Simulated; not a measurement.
**Band table of CsAu**

```xyz
2
Lattice="4.2741 0.0000 0.0000 0.0000 4.2741 0.0000 0.0000 0.0000 4.2741" Properties=species:S:1:pos:R:3 pbc="T T T"
Cs    2.1370    2.1370    2.1370
Au    0.0000    0.0000    0.0000
```

The cell comes from a relaxation on PAW files under the same functional, begun from a database entry that needn't be the ground state.

All numbers are r²SCAN results (scalar-relativistic) from the program, with a Γ-centred 10×10×10 k mesh, Fermi–Dirac smearing of 0.05 eV, no spin polarisation. Methods: LAPW: all electrons, basis error target 0.5 meV/atom.

Spin–orbit coupling is left out, which matters for the heavy atoms.

Path points, in fractions of the reciprocal vectors: Γ (0.000, 0.000, 0.000), X (0.000, 0.500, 0.000), M (0.500, 0.500, 0.000), R (0.500, 0.500, 0.500). The distance column jumps between branches of the path. Levels in eV from the valence-band top; bands 21 to 34, counted from the lowest band of the run. The gap is 1.32 eV, the pressure 0.00 GPa.

```
# k(1/Å) point b21 b22 b23 b24 b25 b26 b27 b28 b29 b30 b31 b32 b33 b34
0.000 Γ -22.19 -8.39 -8.39 -8.39 -2.96 -2.57 -2.57 -2.17 -2.17 -2.17 4.36 4.36 6.85 6.85
0.105 - -22.19 -8.44 -8.39 -8.39 -2.88 -2.57 -2.55 -2.17 -2.17 -2.17 4.35 4.36 6.61 6.66
0.210 - -22.18 -8.56 -8.39 -8.39 -2.68 -2.56 -2.49 -2.17 -2.17 -2.17 4.18 4.36 6.25 6.25
0.315 - -22.17 -8.73 -8.38 -8.38 -2.54 -2.44 -2.33 -2.17 -2.17 -2.16 3.66 4.36 5.80 5.80
0.420 - -22.16 -8.91 -8.37 -8.37 -2.52 -2.34 -2.16 -2.16 -2.15 -1.95 2.93 4.36 5.41 5.41
0.525 - -22.15 -9.06 -8.36 -8.36 -2.50 -2.27 -2.16 -2.16 -2.15 -1.51 2.19 4.35 5.10 5.10
0.630 - -22.14 -9.16 -8.35 -8.35 -2.49 -2.22 -2.16 -2.16 -2.14 -1.10 1.58 4.35 4.91 4.91
0.735 X -22.14 -9.19 -8.35 -8.35 -2.48 -2.20 -2.16 -2.16 -2.14 -0.91 1.32 4.35 4.85 4.85
0.840 - -22.14 -9.18 -8.38 -8.34 -2.47 -2.20 -2.18 -2.16 -2.15 -0.93 1.42 4.42 4.79 4.91
0.945 - -22.13 -9.15 -8.47 -8.33 -2.46 -2.23 -2.19 -2.18 -2.18 -0.99 1.69 4.63 4.64 5.09
1.050 - -22.12 -9.11 -8.60 -8.31 -2.47 -2.29 -2.22 -2.22 -2.14 -1.06 2.10 4.44 4.92 5.39
1.155 - -22.11 -9.06 -8.74 -8.29 -2.51 -2.36 -2.26 -2.26 -2.08 -1.12 2.59 4.23 5.18 5.78
1.260 - -22.10 -9.02 -8.86 -8.27 -2.56 -2.41 -2.30 -2.30 -2.01 -1.14 3.11 4.04 5.23 6.26
1.365 - -22.09 -8.98 -8.94 -8.26 -2.61 -2.45 -2.32 -2.32 -1.97 -1.15 3.60 3.90 5.04 6.80
1.470 M -22.09 -8.97 -8.97 -8.25 -2.63 -2.46 -2.33 -2.33 -1.95 -1.15 3.85 3.85 4.87 7.20
1.619 - -22.10 -8.96 -8.95 -8.26 -2.59 -2.43 -2.32 -2.30 -1.98 -1.16 3.47 3.89 5.15 6.61
1.767 - -22.11 -8.93 -8.87 -8.29 -2.54 -2.37 -2.30 -2.24 -2.06 -1.21 3.01 4.01 5.37 6.02
1.916 - -22.13 -8.85 -8.76 -8.32 -2.50 -2.32 -2.27 -2.18 -2.17 -1.43 2.97 4.16 5.28 5.71
2.064 - -22.15 -8.73 -8.64 -8.35 -2.49 -2.32 -2.31 -2.23 -2.14 -1.82 3.45 4.28 5.11 5.72
2.213 - -22.17 -8.58 -8.51 -8.37 -2.53 -2.47 -2.45 -2.20 -2.14 -2.13 4.14 4.34 5.22 6.02
2.361 - -22.19 -8.45 -8.43 -8.39 -2.82 -2.56 -2.54 -2.18 -2.17 -2.16 4.35 4.36 6.10 6.52
2.510 Γ -22.19 -8.39 -8.39 -8.39 -2.96 -2.57 -2.57 -2.17 -2.17 -2.17 4.36 4.36 6.85 6.85
2.691 - -22.19 -8.45 -8.42 -8.42 -2.75 -2.54 -2.54 -2.18 -2.18 -2.15 4.36 4.36 5.78 6.67
2.873 - -22.16 -8.58 -8.50 -8.50 -2.44 -2.44 -2.35 -2.20 -2.20 -2.04 4.34 4.34 4.63 6.18
3.055 - -22.13 -8.70 -8.61 -8.61 -2.33 -2.33 -2.27 -2.20 -2.20 -1.65 4.04 4.04 4.29 5.97
3.237 - -22.10 -8.78 -8.73 -8.73 -2.33 -2.24 -2.24 -2.16 -2.16 -1.28 3.33 3.33 4.57 6.47
3.419 - -22.07 -8.83 -8.82 -8.82 -2.33 -2.20 -2.20 -2.07 -2.07 -0.90 2.60 2.60 4.05 7.41
3.601 - -22.05 -8.88 -8.88 -8.88 -2.22 -2.17 -2.17 -1.98 -1.98 -0.40 2.07 2.07 2.67 8.57
3.783 R -22.04 -8.91 -8.91 -8.91 -2.16 -2.16 -2.16 -1.94 -1.94 0.00 1.88 1.88 1.88 9.59
3.931 - -22.05 -8.91 -8.88 -8.88 -2.20 -2.18 -2.16 -1.98 -1.96 -0.30 2.00 2.02 2.44 8.61
4.080 - -22.06 -8.94 -8.81 -8.81 -2.29 -2.24 -2.16 -2.08 -2.00 -0.71 2.35 2.35 3.62 7.49
4.228 - -22.08 -8.98 -8.70 -8.70 -2.36 -2.29 -2.20 -2.17 -2.05 -0.96 2.61 2.86 5.01 6.47
4.377 - -22.10 -9.05 -8.58 -8.57 -2.37 -2.32 -2.30 -2.17 -2.10 -1.05 2.47 3.47 5.60 6.01
4.525 - -22.12 -9.12 -8.46 -8.46 -2.41 -2.30 -2.25 -2.16 -2.14 -1.02 1.98 4.11 4.93 5.64
4.674 - -22.13 -9.17 -8.38 -8.38 -2.46 -2.21 -2.20 -2.16 -2.16 -0.95 1.51 4.50 4.63 5.07
4.822 X -22.14 -9.19 -8.35 -8.35 -2.48 -2.20 -2.16 -2.16 -2.14 -0.91 1.32 4.35 4.85 4.85
5.862 R -22.04 -8.91 -8.91 -8.91 -2.16 -2.16 -2.16 -1.94 -1.94 0.00 1.88 1.88 1.88 9.59
5.967 - -22.05 -8.91 -8.91 -8.88 -2.17 -2.17 -2.17 -1.97 -1.94 -0.17 1.95 1.95 2.17 8.73
6.072 - -22.05 -8.92 -8.92 -8.79 -2.20 -2.20 -2.20 -2.05 -1.95 -0.49 2.16 2.16 2.85 7.67
6.177 - -22.06 -8.93 -8.93 -8.67 -2.26 -2.23 -2.23 -2.18 -1.95 -0.77 2.49 2.49 3.73 6.72
6.282 - -22.07 -8.95 -8.95 -8.52 -2.34 -2.32 -2.27 -2.27 -1.95 -0.96 2.90 2.90 4.72 5.94
6.387 - -22.08 -8.96 -8.96 -8.39 -2.49 -2.39 -2.30 -2.30 -1.95 -1.07 3.33 3.33 5.35 5.80
6.492 - -22.09 -8.97 -8.97 -8.29 -2.59 -2.44 -2.32 -2.32 -1.95 -1.13 3.70 3.70 4.99 6.92
6.597 M -22.09 -8.97 -8.97 -8.25 -2.63 -2.46 -2.33 -2.33 -1.95 -1.15 3.85 3.85 4.87 7.20
```

Timing: the run behind this (2 atoms in its input) took 39 s (wall time) on one thread of Arm Neoverse V1, with a peak memory of 0.47 GiB. The command was `dft run input.yaml --threads 1 --pin off --max-ram 2048MiB --backend cpu --events-out ev --progress --plain --runs-dir out`. The host was shared, so the time is rough. The program was a development build.
